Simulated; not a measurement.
Computed with an electronic-structure code, DFT PBE, scalar-relativistic, plane waves, PAW. Settings: cutoff 420 eV, Γ-centred meshes spaced at most about 0.3 Å⁻¹, and about 0.25 Å⁻¹ or finer for metals (2π included), Gaussian smearing. No spin polarisation.

Temperature and zero-point effects are left out.

Two forms of Cu3Te3As were relaxed alike.

A. Space group Pm (No. 6), monoclinic, a = 6.232 Å, b = 3.951 Å, c = 7.108 Å, β = 92.0°. Around Cu on its first site lie 1 As at 2.45 Å, 1 Cu at 2.51 Å and 3 Te at 2.58–2.60 Å; around Cu on its second site lie 2 As at 2.41 Å and 2 Te at 2.57 Å; around Cu on its third site lie 1 As at 2.41 Å, 1 Cu at 2.51 Å, 2 Te at 2.54 Å and 1 Te at 2.78 Å; Te on its first site has 3 Cu at 2.54–2.57 Å and 1 Te at 2.86 Å; around As lie 4 Cu at 2.41–2.45 Å and 1 Te at 2.72 Å; 2 more sites not described.

B. Space group P4/mmm (No. 123), tetragonal, a = 3.864 Å, c = 10.189 Å. Cu on a site of symmetry 4mm has 1 As at 2.37 Å and 5 Te at 2.72–2.73 Å; Cu on a site of symmetry 4/mmm is surrounded by 6 Te at 2.72–2.73 Å; Te on a site of symmetry 4/mmm has 6 Cu at 2.72–2.73 Å; Te on a site of symmetry 4mm has 5 Cu at 2.72–2.73 Å; As has 2 Cu at 2.37 Å.

Task: Which is lower in energy, and by how much?

Result: A is lower, by 132 meV/atom. A has space group Pm (No. 6), 25.0 Å³/atom and no gap on its mesh; B has space group P4/mmm (No. 123), 21.7 Å³/atom and no gap. Counting Cu or Te atoms around As (for each partner element, those within 1.25 times its shortest distance or 1.15 times the sum of covalent radii, where it is the nearest in units of that sum or under 1.3), A has As 5 and B has As 2. A holds Te–Te pairs (shortest 2.86 Å); in B the shortest Te–Te distance is 3.86 Å. The lower one is the more open, so pressure narrows the difference. Even the lower one lies +0.07 eV/atom against the reference forms of the elements (uncorrected), so neither is stable at this level. Both come from invented guesses.

Spin–orbit coupling, which can matter for Te, is left out. Cells relaxed within their symmetry can be saddle points.
